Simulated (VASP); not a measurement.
# MgSe (Imm2) in VASP: notebook

One crystal, MgSe, is run at these levels: LDA; tasks: relaxation of cell and atoms, electrostatic potential.

Everything below comes from runs of VASP 6.6.1. Logs are shortened: lines on timing, memory, paths and dates and some standing lists are left out, and cuts for length are marked.

## Step 1: The crystal as given

It takes space group Imm2 (No. 44, orthorhombic). The conventional cell has a = 4.180 Å, b = 4.221 Å, c = 5.912 Å, α = 90.00°, β = 90.00°, γ = 90.00°. Around Mg (site symmetry mm2) lie 4 Se at 2.56 to 2.58 Å. Se (site symmetry mm2) has 4 Mg at 2.56 to 2.58 Å as nearest neighbours.

The cell comes from a database or a generator and needn't be the stable form of this composition.

## Step 2: Relaxation of cell and atoms, LDA

The input, INCAR:

```
ALGO     = Normal         # electronic algorithm
EDIFF    = 1E-6           # SCF threshold, eV
EDIFFG   = -0.01          # ionic threshold
ENCUT    = 600            # plane-wave cutoff, eV
GGA      = CA             # functional
IBRION   = 2              # ionic algorithm
ISIF     = 3              # what is computed and relaxed
ISMEAR   = 0              # smearing method
LASPH    = T              # aspherical terms in the spheres
LATTICE_CONSTRAINTS= .FALSE. .FALSE. .TRUE.
LCHARG   = F              # write CHGCAR
LREAL    = F              # projectors in reciprocal space
LWAVE    = F              # write WAVECAR
NELM     = 100            # most SCF steps
NSW      = 60             # ionic steps
PREC     = Accurate       # precision mode
SIGMA    = 0.02           # smearing width, eV
```

The input, KPOINTS:

```
k-points
0
Gamma
  6 4 6
```

The input, POSCAR:

```
MgSe
1.0
    4.1803312507      0.0000000000      0.0000000000
    0.0000000000      5.9118811500      0.0000000000
    0.0000000000      0.0000000000      4.2208442180
Mg Se
2 2
Direct
    0.0000000000      0.0000000000      0.0000000000
    0.5000000000      0.5000000000      0.5000000000
    0.0000000000      0.2500000000      0.5000000000
    0.5000000000      0.7500000000      0.0000000000
```

Potentials or basis: VASP PAW LDA potentials, release 64 (Mg, Se).

Run with:

```console
cat potpaw_LDA.64/Mg/POTCAR potpaw_LDA.64/Se/POTCAR > POTCAR
mpirun -np 1 vasp_std > vasp.out
```

OUTCAR:

```text
EDIFF = 1E-6
   EDIFFG = -0.01
   ENCUT = 600
   GGA = CA
   IBRION = 2
   ISIF = 3
   ISMEAR = 0
   LASPH = T
   LREAL = F
   NELM = 100
   NSW = 60
   PREC = Accurate

 ion  position               nearest neighbor table
   1  0.000  0.000  0.000-   4 2.56   4 2.56   3 2.58   3 2.58
   2  0.500  0.500  0.500-   3 2.56   3 2.56   4 2.58   4 2.58
   3  0.000  0.250  0.500-   2 2.56   2 2.56   1 2.58   1 2.58
   4  0.500  0.750  0.000-   1 2.56   1 2.56   2 2.58   2 2.58

  LATTYP: Found a simple orthorhombic cell.
 ALAT       =     4.1803312507
 B/A-ratio  =     1.0096913294
 C/A-ratio  =     1.4142135624

  Lattice vectors:

 A1 = (  -4.1803312507,   0.0000000000,   0.0000000000)
 A2 = (   0.0000000000,   0.0000000000,   4.2208442180)
 A3 = (   0.0000000000,   5.9118811500,   0.0000000000)

Analysis of symmetry for initial positions (statically):
=====================================================================
 Subroutine PRICEL returns following result:

  LATTYP: Found a body centered orthorhombic cell.
 ALAT       =     4.1803312507
 B/A-ratio  =     1.0096913294
 C/A-ratio  =     1.4142135624

  Lattice vectors:

 A1 = (   2.0901656254,   2.9559405750,   2.1104221090)
 A2 = (  -2.0901656254,   2.9559405750,  -2.1104221090)
 A3 = (  -2.0901656254,  -2.9559405750,   2.1104221090)

   2 primitive cells build up your supercell.

 Routine SETGRP: Setting up the symmetry group for a
 simple orthorhombic supercell.

 Subroutine GETGRP returns: Found  4 space group operations
 (whereof  4 operations were pure point group operations)
 out of a pool of  8 trial point group operations.

The static configuration has the point symmetry C_2v.

Analysis of symmetry for dynamics (positions and initial velocities):
=====================================================================
 Subroutine PRICEL returns following result:

  LATTYP: Found a body centered orthorhombic cell.
 ALAT       =     4.1803312507
 B/A-ratio  =     1.0096913294
 C/A-ratio  =     1.4142135624

  Lattice vectors:

 A1 = (   2.0901656254,   2.9559405750,   2.1104221090)
 A2 = (  -2.0901656254,   2.9559405750,  -2.1104221090)
 A3 = (  -2.0901656254,  -2.9559405750,   2.1104221090)

   2 primitive cells build up your supercell.

 Routine SETGRP: Setting up the symmetry group for a
 simple orthorhombic supercell.

 Subroutine GETGRP returns: Found  4 space group operations
 (whereof  4 operations were pure point group operations)
[... 117 lines left out ...]
   ISMEAR =     0;   SIGMA  =   0.02  broadening in eV -4-tet -1-fermi 0-gaus
   EFERMI_NEDOS =   21; number of points for ismear=-14 and -15
   IALGO  =     38    algorithm
   IMIX   =      4    mixing-type and parameters
     AMIX     =   0.40;   BMIX     =  1.00
     AMIX_MAG =   1.60;   BMIX_MAG =  1.00
  volume/ion in A,a.u.               =      26.08       175.98
  Fermi-wavevector in a.u.,A,eV,Ry     =   0.876334  1.656031 10.448744  0.767961
  Thomas-Fermi vector in A             =   1.996129
   LORBIT       =      0    0 simple, 1 ext, 2 COOP (PROOUT), +10 PAW based schemes
   GGA     = CA    functional components
   LHFCALC =     F    Hartree Fock is set to
   AEXX    =    0.0000 exact exchange contribution
   IVDW    =     0    specifies the selected vdW correction
   LEPSILON=     F    determine dielectric tensor
   LRPA    =     F    only Hartree local field effects (RPA)
 conjugate gradient relaxation of ions
 non-spin polarized calculation
 Gauss-broadening in eV      SIGMA  =   0.02
  energy-cutoff  :      600.00
  volume of cell :      104.31
 maximum number of plane-waves:      3523
 NGX is ok and might be reduce to    36
   NGX = 17   NGY = 23   NGZ = 17

--------------------------------------- Ionic step        1  -------------------------------------------

 number of electron      15.9999999 magnetization

 Free energy of the ion-electron system (eV)
  ---------------------------------------------------
  ext. energy  EPLUGINS =         0.00000000
  ---------------------------------------------------
  free energy    TOTEN  =       -16.92205577 eV

  energy without entropy =      -16.92205577  energy(sigma->0) =      -16.92205577

------------------------ aborting loop because EDIFF is reached ----------------------------------------

  FORCE on cell =-STRESS in cart. coord.  units (eV):
  Direction    XX          YY          ZZ          XY          YZ          ZX
  --------------------------------------------------------------------------------------
  -------------------------------------------------------------------------------------
  Total       -0.7818432     -0.9973230     -1.3101259      0.0000000      0.0000000      0.0000000
  in kB      -12.0086600    -15.3183040    -20.1227761      0.0000000      0.0000000      0.0000000
  external PRESSURE =     -15.8165800 kB  Pullay stress =       0.0000000 kB
[... 139 lines left out ...]
--------------------------------------- Ionic step        5  -------------------------------------------

 number of electron      16.0000001 magnetization

 Free energy of the ion-electron system (eV)
  ---------------------------------------------------
  ext. energy  EPLUGINS =         0.00000000
  ---------------------------------------------------
  free energy    TOTEN  =       -16.93755813 eV

  energy without entropy =      -16.93755813  energy(sigma->0) =      -16.93755813

 E-fermi :   0.9066     XC(G=0):  -8.6385

 val. band max:        0.8257467876   @ k =   0.0000   0.0000   0.0000
 cond. band min:       3.3070883777   @ k =   0.0000   0.0000   0.0000
 fundamental gap:      2.4813415900
 Fermi energy:         0.9065798211

 k-point     1 :       0.0000    0.0000    0.0000
  band No.  band energies     occupation
      1     -10.9797      2.00000
      2     -10.1854      2.00000
      3      -2.3392      2.00000
      4      -0.4435      2.00000
      5      -0.3073      2.00000
      6       0.7282      2.00000
      7       0.7545      2.00000
      8       0.8257      2.00000
      9       3.3071      0.00000
     10       4.0071      0.00000
     11       5.5809      0.00000
     12       7.7436      0.00000
[... 331 lines left out ...]
 k-point    24 :       0.5000    0.5000    0.1667
  band No.  band energies     occupation
      1     -10.3337      2.00000
      2     -10.3337      2.00000
      3      -2.4614      2.00000
      4      -2.4614      2.00000
      5      -0.1892      2.00000
      6      -0.1892      2.00000
      7       0.2188      2.00000
      8       0.2188      2.00000
      9       5.6783      0.00000
     10       5.6783      0.00000
     11       6.7848      0.00000
     12       6.7848      0.00000

 [... further k-points ...]
[... 5 lines left out ...]
  --------------------------------------------------------------------------------------
  -------------------------------------------------------------------------------------
  Total       -0.4598940     -0.3420458     -0.0296362      0.0000000      0.0000000      0.0000000
  in kB       -7.2386994     -5.3837763     -0.4664719      0.0000000      0.0000000      0.0000000
  external PRESSURE =      -4.3629825 kB  Pullay stress =       0.0000000 kB
[... 19 lines left out ...]
  FREE ENERGIE OF THE ION-ELECTRON SYSTEM (eV)
  ---------------------------------------------------
  free  energy   TOTEN  =       -16.9375581335 eV

  energy  without entropy=      -16.9375581335  energy(sigma->0) =      -16.93755813

 reached required accuracy - stopping structural energy minimisation
```

CONTCAR:

```text
MgSe
   1.00000000000000
     4.1803312507000001    0.0000000000000000    0.0000000000000000
     0.0000000000000000    5.9118811500000001    0.0000000000000000
     0.0000000000000000    0.0000000000000000    4.1188065733214447
  Mg              Se
     2     2
Direct
     0.0000000000000000    0.9984937967092971    0.0000000000000000
     0.5000000000000000    0.4984937967092971    0.5000000000000000
     0.0000000000000000    0.2515062032907029    0.5000000000000000
     0.5000000000000000    0.7515062032907029    0.0000000000000000

  0.00000000E+00  0.00000000E+00  0.00000000E+00
  0.00000000E+00  0.00000000E+00  0.00000000E+00
  0.00000000E+00  0.00000000E+00  0.00000000E+00
  0.00000000E+00  0.00000000E+00  0.00000000E+00
```

It took 68 s on 1 thread of Intel Xeon 6975P-C (Granite Rapids), shared host; peak memory 0.25 GiB.

Results:

```
Free energy                            : -16.9376 eV
Relaxed volume                         : 25.45 Å³/atom
Relaxed cell                           : a = 4.180 Å, b = 5.912 Å, c = 4.119 Å, α = 90.00°, β = 90.00°, γ = 90.00°
Space group after relaxing (to 0.05 Å) : Imm2 (No. 44)
Energy gained by relaxing              : 3.9 meV/atom
Ionic steps                            : 5
Pressure after relaxing                : -0.4 GPa
Largest force after relaxing           : 0.004 eV/Å
Band gap on the k mesh                 : 2.48 eV
```

Forces on the atoms (eV/Å):
```
Mg   0.000  0.004  0.000
Mg   0.000  0.004  0.000
Se   0.000 -0.004  0.000
Se   0.000 -0.004  0.000
```

The path:
```csv
step,energy change (eV),largest force (eV/Å),pressure (GPa),volume (Å³)
1,0.0000,0.0520,-1.58,104.31
2,-0.0128,0.0625,-0.83,102.66
3,-0.0132,0.0876,-0.69,102.34
4,-0.0146,0.0554,-0.60,102.14
5,-0.0155,0.0039,-0.44,101.79
```

Final structure:
```cif
data_structure
_symmetry_space_group_name_H-M 'P 1'
_symmetry_Int_Tables_number 1
_cell_length_a 4.1803
_cell_length_b 5.9119
_cell_length_c 4.1188
_cell_angle_alpha 90.000
_cell_angle_beta 90.000
_cell_angle_gamma 90.000
_cell_volume 101.79
loop_
_atom_site_label
_atom_site_type_symbol
_atom_site_fract_x
_atom_site_fract_y
_atom_site_fract_z
_atom_site_occupancy
Mg1 Mg 0.00000 0.99849 0.00000 1
Mg2 Mg 0.50000 0.49849 0.50000 1
Se1 Se 0.00000 0.25151 0.50000 1
Se2 Se 0.50000 0.75151 0.00000 1
```

## Step 3: Electrostatic potential, LDA

This run uses another cell than the first one, of 25.45 Å³/atom, 0.976 times its volume.

The input, INCAR:

```
PREC = Accurate
ENCUT = 520
EDIFF = 1E-6
ISMEAR = 0
SIGMA = 0.02
LREAL = F
LASPH = T
NELM = 100
ALGO = Normal
ISIF = 2
LWAVE = F
LCHARG = T
GGA = CA
LVHAR = T
```

The input, KPOINTS:

```
Automatic mesh
0
Gamma
  6 4 6
```

The input, POSCAR:

```
MgSe                                    
1.0
    4.1803312507      0.0000000000      0.0000000000
    0.0000000000      5.9118811500      0.0000000000
    0.0000000000      0.0000000000      4.1188065733
  Mg              Se            
     2     2
Direct
     0.0000000000000000    0.9984937967092971    0.0000000000000000
     0.5000000000000000    0.4984937967092971    0.5000000000000000
     0.0000000000000000    0.2515062032907029    0.5000000000000000
     0.5000000000000000    0.7515062032907029    0.0000000000000000
```

Potentials or basis: VASP PAW LDA potentials, release 64 (Mg, Se).

Run with:

```console
cat potpaw_LDA.64/Mg/POTCAR potpaw_LDA.64/Se/POTCAR > POTCAR
mpirun -np 1 vasp_std > vasp.out
```

It took 16 s on 1 thread of Intel Xeon 6975P-C (Granite Rapids), shared host; peak memory 0.21 GiB.

The run converged. Its results:

* Free energy: -16.9373 eV
* Pressure: -0.4 GPa
* Largest force: 0.004 eV/Å
* Band gap on the k mesh: 2.48 eV

Forces in eV/Å, atoms in the order of the input:
```
Mg   0.000  0.004  0.000
Mg   0.000  0.004  0.000
Se   0.000 -0.004  0.000
Se   0.000 -0.004  0.000
```

Stress tensor (GPa, compression positive):
```
-0.72  0.00  0.00
 0.00 -0.54  0.00
 0.00  0.00 -0.05
```

Levels at points of the mesh, in eV from the valence-band top:
| k point | band 6 | band 7 | band 8 | band 9 | band 10 | band 11 |
| --- | --- | --- | --- | --- | --- | --- |
| (0.00, 0.00, 0.00) | -0.10 | -0.07 | 0.00 | 2.48 | 3.18 | 4.76 |
| (0.50, 0.00, 0.00) | -1.66 | -0.40 | -0.40 | 5.48 | 5.48 | 6.26 |
| (0.00, 0.50, 0.00) | -0.76 | -0.63 | -0.63 | 4.43 | 4.43 | 5.55 |
| (0.50, 0.50, 0.00) | -0.46 | -0.37 | -0.37 | 4.10 | 4.10 | 6.77 |
| (0.00, 0.00, 0.50) | -1.63 | -0.49 | -0.49 | 5.36 | 5.36 | 6.22 |
| (0.50, 0.00, 0.50) | -1.24 | -1.24 | -1.24 | 3.17 | 3.17 | 4.69 |
| (0.00, 0.50, 0.50) | -0.47 | -0.47 | -0.47 | 4.04 | 4.04 | 6.76 |
| (0.50, 0.50, 0.50) | -2.06 | -1.55 | -1.55 | 4.99 | 4.99 | 7.10 |

A hybrid or GW would open this gap; LDA tends to underestimate it.
